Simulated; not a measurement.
Below is a relaxed structure of Zn3CdTe4. The cell was found from a structure generator's guess, not taken from experiment.

These are results of DFT PBE, scalar-relativistic, plane waves, PAW, not measurements. Cutoff 420 eV, Γ-centred mesh, Gaussian smearing, no spin polarisation.

```
Zn Cd Te
1.0
     4.43188    0.00000    0.00000
    -2.21594    3.83812    0.00000
     0.00000    0.00000   14.64923
Zn Cd Te
3 1 4
Direct
  0.33333 0.66667 0.50017
  0.66667 0.33333 0.25721
  0.66667 0.33333 0.74247
  0.33333 0.66667 0.00345
  0.33333 0.66667 0.19781
  0.33333 0.66667 0.68336
  0.66667 0.33333 0.44045
  0.66667 0.33333 0.92507
```

Formation energies are uncorrected and refer to the elements' standard structures at the same level.

Question: Find its symmetry and describe it.

Answer: P3m1 (No. 156), with Zn and Cd ordered on wurtzite sites. Conventional cell: a = 4.432 Å, c = 14.649 Å. Zn on its first site is surrounded by 4 Te at 2.68–2.70 Å; around Zn on its second site lie 4 Te at 2.68–2.70 Å; around Cd lie 4 Te at 2.80–2.85 Å; around Te on its first site lie 3 Zn at 2.70 Å and 1 Cd at 2.85 Å; 4 more sites not described.

Question: What is its formation energy per atom?

Answer: −0.446 eV/atom. A negative formation energy is needed for stability but isn't enough: competing phases decide.

Question: Is it a metal?

Answer: No, the gap on the 6×6×2 mesh is 0.77 eV.

The last run used a 6×6×2 mesh (in the run's order of axes) for its 8-atom cell and Gaussian smearing of 0.02 eV. These runs have no spin–orbit coupling, which can matter for Te. Kohn–Sham gaps at this level usually fall short of measured ones. The missing spin–orbit coupling can work the other way here. The reference form of Te is held partly by dispersion forces, which this level lacks. A structure relaxed within its symmetry needn't be a true minimum.

Wall time of the runs with 8 atoms in the input, where recorded: PBE single point, 3.2 s; PBE cell relaxation, 6.9 s. They ran on 4 threads of Intel Xeon 6975P-C (Granite Rapids). Launch command: `dft run input.yaml --threads 4 --pin off --max-ram 8192MiB --backend cpu --events-out ev --progress --plain --runs-dir out`. The times give a sense of scale, and aren't a controlled comparison. The hosts were shared, and the program was a development build.
